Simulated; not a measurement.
What DFT gives for LiTi₂O₄

```yaml
crystal:
  lattice:
    - [0.00000, 4.13361, 4.13361]
    - [4.13361, 0.00000, 4.13361]
    - [4.13361, 4.13361, 0.00000]
  atoms:
    - { symbol: Li, position: [0.12500, 0.12500, 0.12500] }
    - { symbol: Li, position: [0.87500, 0.87500, 0.87500] }
    - { symbol: Ti, position: [0.50000, 0.50000, 0.50000] }
    - { symbol: Ti, position: [0.00000, 0.50000, 0.50000] }
    - { symbol: Ti, position: [0.50000, 0.50000, 0.00000] }
    - { symbol: Ti, position: [0.50000, 0.00000, 0.50000] }
    - { symbol: O, position: [0.26200, 0.26200, 0.26200] }
    - { symbol: O, position: [0.28600, 0.73800, 0.73800] }
    - { symbol: O, position: [0.26200, 0.26200, 0.71400] }
    - { symbol: O, position: [0.73800, 0.28600, 0.73800] }
    - { symbol: O, position: [0.71400, 0.26200, 0.26200] }
    - { symbol: O, position: [0.73800, 0.73800, 0.73800] }
    - { symbol: O, position: [0.26200, 0.71400, 0.26200] }
    - { symbol: O, position: [0.73800, 0.73800, 0.28600] }
```

Method: PBE, no spin polarisation; PAW, plane waves to 420 eV, 7×7×7 Γ-centred mesh, fermi-dirac occupations (width 0.1 eV), atoms fixed.

Charges: Bader charges in e: Li +0.90, Ti +2.08, O -1.26. In the mean Ti gives up most and O takes most.
Forces: The largest is on O14 (and as large on other atoms): 0.64 eV/Å, components (-0.37, -0.37, 0.37). It makes 0° with the line to a nearest neighbour, Li2 at 1.96 Å, pointing towards it.
Electronic structure: It is a metal, with about 5.2 states/eV a cell as the mean within 0.25 eV of the Fermi level, mostly Ti d (86 %) and O p (12 %).
Contacts: Li–O at 1.96 Å: least valence density 0.18 e/Å³ and ELF 0.04 there. Ti–O at 1.97 Å: least valence density 0.68 e/Å³ and ELF 0.19 there. Both are smooth PAW fields, read partly inside the augmentation spheres.
Stress: The pressure is 12.4 GPa (compression positive), so with the atoms held at these fractions the cell would first expand.
Formation energy: -2.83 eV an atom against the elements' usual phases (free molecules for gases, crystals otherwise, with no correction for O₂ or N₂), so it is bound against them; other compounds may still compete. Relaxing would lower it.

Origin: a known structure type with other elements, at an estimated volume, so it need not be a known compound. Caveats: many states at the Fermi level without spin polarisation, so a magnetic state may lie lower; the Fermi level lies in a narrow band between gaps, which spin or distortion may split; correlation that this level lacks may open a gap in such a compound.

Time and hardware: the run behind this (14 atoms in its input) took 91 s (wall time) on one thread (processor not recorded). The program was a development build.
